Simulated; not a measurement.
**Equation of state of chromium, bcc**

The calculation used an electronic-structure code, DFT, PBE, plane waves (420 eV) with PAW, scalar-relativistic.

The cell is scaled uniformly from the relaxed one, with fractional coordinates and shape fixed. Energies are extrapolated to zero smearing, pressures are those at the given smearing. Magnetic state: spin not included.

```
V (Å³/atom)  E − E₀ (meV/atom)  P (GPa)
     10.171              165.3    43.00
     10.633               67.6    25.56
     11.096               15.4    11.43
     11.558                0.0    -0.02
     12.020               14.4    -9.30
     12.483               53.0   -16.82
     12.945              111.2   -22.89
```

Question: Fit a third-order Birch-Murnaghan equation.

Answer: V₀ = 11.55 Å³/atom, B₀ = 258 GPa, B₀′ = 4.2.

Cost: 7 timed runs behind this (PBE equation of state) needed 5.1 to 6.9 s of wall time each (median 6.2 s), on one thread (processor not recorded). The program was a development build.
